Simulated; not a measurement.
## What a trial cell of Ti3O relaxes into

Method: DFT PBE, scalar-relativistic, plane waves, PAW. Cutoff 420 eV, Γ-centred k mesh, Gaussian smearing, no spin polarisation in the final step.

The start puts Ti3O on the anti-ReO3 structure type (Pm-3m, No. 221), with O in place of Re, Ti in place of O, at a guessed volume.

```yaml
crystal:
  lattice:
    - [3.97668, 0.00000, 0.00000]
    - [0.00000, 3.97668, 0.00000]
    - [0.00000, 0.00000, 3.97668]
  atoms:
    - { symbol: Ti, position: [0.50000, 0.00000, 0.00000] }
    - { symbol: Ti, position: [0.00000, 0.50000, 0.00000] }
    - { symbol: Ti, position: [0.00000, 0.00000, 0.50000] }
    - { symbol: O, position: [0.00000, 0.00000, 0.00000] }
```

Cell and atoms relax at zero pressure; the relaxation can't lower the symmetry of the start. After a coarse first stage the cell is made exact in the group found at 0.06 Å.

Formation energies are uncorrected and refer to the elements' standard structures at the same level (O₂ as a molecule).

Describe the relaxed structure.

It keeps Pm-3m (No. 221). The result has the ReO3 structure. Conventional cell: a = 4.063 Å. Ti has 2 O at 2.03 Å; around O lie 6 Ti at 2.03 Å.

Space group Pm-3m (No. 221). a = 4.063 Å, b = 4.063 Å, c = 4.063 Å, α = 90.00°, β = 90.00°, γ = 90.00°
```csv
atom,site,symmetry,x,y,z
Ti,3d,4/mm.m,0.5000,0.0000,0.0000
O,1a,m-3m,0.0000,0.0000,0.0000
```

What are its volume, energy, density and gap?

The volume per atom is 16.76 Å³. The density is 3.95 g/cm³. The energy over the elements is -0.67 eV/atom and the gap on the 12×12×12 mesh is 0 eV (a metal).

The final run used a 12×12×12 mesh on its 4-atom cell and 0.10 eV smearing. For metals, differences of a few meV/atom aren't resolved. Symmetry constrained the relaxation, so the result can be a saddle point. The steps took roughly 40 core-seconds in all.

Cost: 3 runs of about 0.68 core-minutes in all, on Intel Xeon Platinum 8488C (Sapphire Rapids) (shared hosts).